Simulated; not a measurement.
input.yaml

```yaml
crystal:
  lattice:
    - [2.7566050932, 0.0, 0.0]
    - [-1.3783025466, 2.3872900389, 0.0]
    - [0.0, 0.0, 4.470298213]
  atoms:
    - { symbol: Ir, position: [0.3333333333, 0.6666666667, 0.25] }
    - { symbol: Ir, position: [0.6666666667, 0.3333333333, 0.75] }
hamiltonian:
  xc: revpbe
  pseudopotentials:
    kind: paw
    paw:
      Ir: "pseudopotentials/Ir.paw"
basis:
  ecutwfc: 420
  fft_grid_basis: typed
kpoints:
  mp_grid: { grid: [21, 21, 12], shift: [0, 0, 0] }
magnetization:
  spin_polarized: false
scf:
  occupations: { method: fermi_dirac, width: 0.1 }
```

Terminal output

```
Engine: dft, x86_64-unknown-linux-gnu
Pseudopotentials: kind: paw
Pseudopotential: Ir, paw, valence charge 17, recommended cutoff 420 eV (normal) 
Functional definition: revPBE
  parameter kappa = 1.245
  parameter beta = 0.06672455060314922
  exchange = pbe_x(kappa = kappa, mu = beta*pi^2/3)
  correlation = pbe_c(beta = beta)
Crystal: 2 atoms, lattice volume = 29.418 Å³
Basis set: ecut = 420 eV, 573 PW (Γ)
Bands: 21, of which v1, the nominal top of the filled ones, is band 17 counted from 1 (16 counted from 0)
Symmetry: 24 space group operations
Space group: P63/mmc (ITA 194), of the structure as read, at distance tolerance 3.1e-5 Å
k-points: 336 of 5292
Non-local potential: Ir, projectors of the file, l = 0: 3, l = 1: 2, l = 2: 2, l = 3: 1
PAW form: soft (Blöchl's): semilocal exchange-correlation on the pseudo side does not see the compensation charge
PAW frozen core: Ir, regenerated for the run's functional, and the local potential with it (the file was generated under x = pbe(κ = 0.804, μ = 0.2195149727645171), c = pbe(β = 0.06672455060314922))
PAW one-centre angular grid: Ir, 590 points (default); XC on 64 Gauss nodes
Initial density: superposition of atomic densities (neutral atoms: chi_scale 0, normalization atom), corrected by the library's trained network
Initial wavefunctions: pseudopotential atomic-orbital guess
Functional: x = revpbe(κ = 1.245, μ = 0.2195149727645171), c = pbe(β = 0.06672455060314922)
SCF iter   1: F=—  HF=-23889.644086 eV  |F-HF|=—  |Δ(HF+E_count)|=         —  Δρ=7.66e-3  dr2=4.73e-3  ethr=1.77e-3  ⟨swp⟩=4.5  Hψ=26968  notcnv=0
SCF iter   2: F=—  HF=-23889.648954 eV  |F-HF|=—  |Δ(HF+E_count)|=   4.87e-3  Δρ=4.58e-3  dr2=1.82e-3  ethr=1.39e-5  ⟨swp⟩=2.0  Hψ=11993  notcnv=0
SCF iter   3: F=—  HF=-23889.651117 eV  |F-HF|=—  |Δ(HF+E_count)|=   2.16e-3  Δρ=2.84e-4  dr2=6.34e-6  ethr=5.36e-6  ⟨swp⟩=2.0  Hψ=10107  notcnv=0
SCF iter   4: F=—  HF=-23889.651126 eV  |F-HF|=—  |Δ(HF+E_count)|=   9.71e-6  Δρ=5.33e-5  dr2=6.52e-7  ethr=1.87e-8  ⟨swp⟩=2.0  Hψ=10127  notcnv=0
iter 5 did not close the SCF: its close was put off for the readings that it lacked (scf_convergence_deferred on its scf_iter line)
SCF iter   5: F=-23889.651126 eV  HF=-23889.651126 eV  |F-HF|=6.54e-9  |Δ(HF+E_count)|=   1.51e-7  Δρ=8.87e-6  dr2=1.08e-8  ethr=1.92e-9  ⟨swp⟩=2.1  Hψ=10465  notcnv=0
SCF iter   6: F=-23889.651126 eV  HF=-23889.651126 eV  |F-HF|=3.06e-10  |Δ(HF+E_count)|=   2.88e-9  Δρ=2.44e-6  dr2=8.00e-10  ethr=3.18e-11  ⟨swp⟩=1.0  Hψ=21677  notcnv=0
SCF 1 converged in 6 iterations: F = -23889.651126 eV  dr2 = 8.00e-10
SCF converged after 6 iterations
Free energy (F): -23889.651126 eV
Harris-Foulkes:  -23889.651126 eV  (|F-HF|=3.06e-10)
Internal energy: -23889.569260 eV  (E = F + TS)
E sigma→0 (E₀):  -23889.610193 eV
Entropy (-TS):   -0.081866 eV (-40.933 meV/atom)
Fermi energy:    24.759862 eV
--- Per-component energies (eV) ---
  E_band       = -198.365098
  E_kinetic    = 1244.202910
  E_local      = -2217.216986  (includes V_loc(G=0)·N_el)
  E_nonlocal   = 143.894595
  E_hartree    = 846.036165
  E_xc         = -535.580668
  E_vxc        = -599.123657  (∫ρ·V_xc dr)
  E_paw        = -18465.482687  (= ΣΔE_a)
  E_vpaw       = -462.195490  (= ΣTr[D̂ρ^β])
  E_aug_tail   = 0.000120  (compensation charges beyond the density's cutoff)
  E_ewald      = -4905.376320
  E_core_change = -0.046389  (= ΣΔE_core)
  E_smearing   = -0.081866  (= −TS)
  E_closure    = -0.000000  (closes the sum)
  Σ components = -23889.651126   (vs F -23889.651126, Δ=0.00e0)
```

Cost: the run behind this (2 atoms in its input) took 1.5 s on 2 threads of AMD EPYC 9R45 (Zen 5). The host was shared, and the program was a development build.
